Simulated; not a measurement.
TiS2 (1T monolayer) at its r2SCAN geometry, run at 3 levels of theory. Values at 0 K without nuclear motion; spin polarisation is off, and the phase may be a hypothetical one.

The LDA input:
```yaml
crystal:
  lattice:
    - [3.4254994313, 0.0, 0.0]
    - [-1.7127497157, 2.9665695281, 0.0]
    - [0.0, 0.0, 30.1131831856]
  atoms:
    - { symbol: Ti, position: [0.0, 0.0, 0.2988724222] }
    - { symbol: S, position: [0.3333333333, 0.6666666667, 0.3454003526] }
    - { symbol: S, position: [0.6666666667, 0.3333333333, 0.2523444918] }
  periodic: [true, true, false]
kpoints:
  mp_grid: { grid: [12, 12, 1] }
  band_path:
    path:
      - [0.0, 0.0, 0.0]
      - [0.5, 0.0, 0.0]
      - [0.3333333333, 0.3333333333, 0.0]
      - [0.0, 0.5, 0.0]
    npoints: 1
hamiltonian:
  xc: lda
scf:
  occupations: { method: fermi_dirac, width: 0.02 }
  n_extra_bands: 4
output:
  forces: true
  stress: true
  eigenvalues: true
  write_density: true
  write_potential: true
  elf: true
  volumetric_format: npy
```

Main results, then, where recorded, the levels near the gap in eV from the Fermi energy (columns number the bands from 0), one row a point of the path (Γ, M, K, M):
```
Crystal: 3 atoms, lattice volume = 306.010 Å³
Symmetry: 12 space group operations
Space group: P-3m1 (ITA 164)
```
```
Basis set: ecut = 420 eV, 5969 PW (Γ)
Bands: 16, of which v1, the nominal top of the filled ones, is band 12 counted from 1 (11 counted from 0)
k-points: 19 of 144
Free energy (F): -4193.238218 eV
Internal energy: -4193.237177 eV  (E = F + TS)
E sigma→0 (E₀):  -4193.237698 eV
Entropy (-TS):   -0.001040 eV (-0.347 meV/atom)
Fermi energy:    -5.980812 eV
--- Forces (eV/Å), atoms counted from 1 ---
  atom   1  Ti      0.00000      0.00000      0.00000
  atom   2  S       0.00000      0.00000    -0.38397
  atom   3  S       0.00000      0.00000      0.38397
--- 2D stress c σ (N/m, compression-positive) ---
       -3.687345       0.000000       0.000000
        0.000000      -3.687345       0.000000
        0.000000       0.000000       0.000000
  P = ½ c Tr σ = -3.6873 N/m
```
```tsv
band_8	band_9	band_10	band_11	band_12	band_13	band_14
-2.852	-1.372	-0.008	-0.008	0.343	0.343	1.046
-2.822	-2.761	-1.886	-1.437	0.027	1.366	1.729
-4.062	-2.622	-2.364	-2.364	0.967	1.534	1.534
-2.822	-2.761	-1.886	-1.437	0.027	1.366	1.729
```

The LDA gap is indirect, 0.03 eV (Γ to M), below the direct gap of 0.35 eV at Γ. (This is within a few times the smearing of 0.02 eV, so the filling near the edges can be smeared.)

**Question.** Another run on the same cell gave
```
Basis set: ecut = 500 eV, 7801 PW (Γ)
Bands: 16, of which v1, the nominal top of the filled ones, is band 12 counted from 1 (11 counted from 0)
k-points: 19 of 144
Free energy (F): -4320.452963 eV
Fermi energy:    -5.947778 eV
--- Forces (eV/Å), atoms counted from 1 ---
  atom   1  Ti      0.00000      0.00000      0.00000
  atom   2  S       0.00000      0.00000    -0.00080
  atom   3  S       0.00000      0.00000      0.00080
--- 2D stress c σ (N/m, compression-positive) ---
       -0.013456       0.000000       0.000000
        0.000000      -0.013456       0.000000
        0.000000       0.000000       0.000000
  P = ½ c Tr σ = -0.0135 N/m
```
```tsv
band_8	band_9	band_10	band_11	band_12	band_13	band_14
-3.135	-1.522	-0.169	-0.169	0.477	0.477	1.262
-3.043	-3.026	-2.097	-1.661	0.181	1.532	1.937
-4.281	-2.829	-2.610	-2.610	1.184	1.705	1.705
-3.043	-3.026	-2.097	-1.661	0.181	1.532	1.937
```
Which level of theory and mesh gave it?

**Answer.** It is r2SCAN, on 12×12×1; the blocks that differ from the first input, but for the band path:
```yaml
hamiltonian:
  xc: r2scan
```
The r2SCAN gap is indirect, 0.35 eV (Γ to M), below the direct gap of 0.65 eV at Γ. The mean stress is close to zero (-0.01 N/m).

**Question.** In the first input these blocks are replaced (the band path and keys that only write files left aside):
```yaml
kpoints:
  mp_grid: { grid: [6, 6, 1] }
hamiltonian:
  xc: hse06
```
What comes out?

**Answer.**
```
Basis set: ecut = 420 eV, 5969 PW (Γ)
Bands: 16, of which v1, the nominal top of the filled ones, is band 12 counted from 1 (11 counted from 0)
k-points: 7 of 36
Exchange kernel: α = 0.2500, screened, ω = 0.2079 Å⁻¹, Wigner–Seitz truncation, v(0) = 1045.8052 eV·Å³, q-mesh 6×6×1
hybrid outer 1: dexx = +2.533e-2 eV, tail = 5.65e-5 eV
hybrid outer 2: dexx = +2.203e-6 eV, tail = 2.14e-8 eV, Δε = 4.48e-3 eV, ΔF = 1.99e-4 eV/Å
Free energy (F): -4308.400360 eV
Fermi energy:    -5.932975 eV
--- Forces (eV/Å), atoms counted from 1 ---
  atom   1  Ti      0.00000      0.00000      0.00000
  atom   2  S       0.00000      0.00000    -0.15026
  atom   3  S       0.00000      0.00000      0.15026
--- 2D stress c σ (N/m, compression-positive) ---
       -0.630444       0.000000       0.000000
        0.000000      -0.630444       0.000000
        0.000000       0.000000       0.000000
  P = ½ c Tr σ = -0.6304 N/m
```
```tsv
band_8	band_9	band_10	band_11	band_12	band_13	band_14
-3.713	-1.898	-0.416	-0.416	0.786	0.786	1.684
-3.620	-3.580	-2.563	-2.081	0.424	2.032	2.498
-4.975	-3.392	-3.143	-3.143	1.646	2.216	2.216
-3.620	-3.580	-2.563	-2.081	0.424	2.032	2.498
```
With HSE06 the valence top lies at Γ and the conduction bottom at M, 0.84 eV higher; the smallest vertical gap, at Γ, is 1.20 eV. With the atoms held, the mean in-plane stress is -0.6 N/m (compression positive). The stress of a hybrid is loosely converged here.

The hybrids run on coarser meshes, which limits their stresses and small splittings of levels.

Totals of different functionals can't be compared.

The meshes of the hybrids are coarse, so their gaps aren't converged to the digits shown.

For some runs the program warns that the potential is rough where the density is thin, which bears on empty states near the vacuum.

Run times: 6 timed runs behind this (inputs of 3 atoms) took 3.2 to 27 s of wall time each (median 6.5 s), on 2 threads of AMD EPYC 7R13 (Zen 3), plus one NVIDIA H100 GPU for 3 of the runs. Of these: LDA single point, 3.2 s on 2 threads; r2SCAN relaxation, 4.9 s on one NVIDIA H100 GPU, with 2 threads; r2SCAN single point, 8 s on 2 threads; HSE06 single point, 27 s on one NVIDIA H100 GPU, with 2 threads. The times give a sense of scale, and aren't a controlled comparison. The hosts were shared, so the times are rough. The program was a development build.
